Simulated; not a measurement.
An input (plane waves, PAW) for GdSe (antiNiAs structure) that has something wrong with it:

```yaml
crystal:
  lattice:
    - [3.988438293659, -2.886762722179e-11, 0.0]
    - [-1.994219146805, 3.45408888375, 0.0]
    - [0.0, 0.0, 7.3285113202]
  atoms:
    - { symbol: Gd, position: [0.3333333333333, 0.6666666666667, 0.25], spin: -7.0 }
    - { symbol: Gd, position: [0.6666666666667, 0.3333333333333, 0.75], spin: 7.0 }
    - { symbol: Se, position: [0.0, 0.0, 4.752e-07] }
    - { symbol: Se, position: [0.0, 0.0, 0.4999995248] }
basis:
  ecutwfc: 420
  ecutrho_ratio: 4
kpoints:
  mp_grid: { grid: [8, 8, 4] }
hamiltonian:
  xc: pbe
  hubbard: { sites: [{ species: Gd, l: f, u_eff: 6.0 }] }
scf:
  occupations: { method: gaussian, width: 0.05 }
  NELM: 400
  max_iter: 100
output:
  forces: true
  stress: true
magnetization:
  spin_polarized: true
```

Launched as:
```sh
dft run input.yaml --threads 2 --pin off --max-ram 2662MiB --backend cpu --events-out ev --progress --plain --runs-dir out
```

Task: What is wrong with it?

Result: A keyword of another program. Against the sound input: scf.NELM: 400 (the cap on iterations is only a precaution).

What the program printed:

```
Error: YAML parse error: error: line 21 column 3: unknown field `NELM`, expected one of max_iter, algorithm, n_extra_bands, self_checks, convergence, lower_state_search, omitted_lower_state_checks, lower_solution_reach, mixing, occupations, eigensolver, initial_density, exx
  --> <input>:21:3
   |
```

The input was refused before any iteration. Cost: 0.02 s on 2 threads of Arm Neoverse V2, with other jobs on the host, peak memory 0.023 GiB. The run before the change (PBE+U (U_eff = 6 eV on Gd 4f), 420 eV, 8×8×4 mesh) gave:

```tsv
run	P (GPa)	gap on the mesh (eV)	cell moment (μB)	largest force component (eV/Å)
sound	-0.1	metal	0.00	0.000
```

The two runs also differ in their start: the sound one had the moments -7.97, 7.97, 0.00, 0.00 μB typed, and went on from the state of an earlier run.

The start was a prototype's sites filled with these elements. The Crystallography Open Database lists the compound in space group Fm-3m (rock salt), so this is a trial structure.

Of that run: The run wasn't fully tested for a lower electronic state.
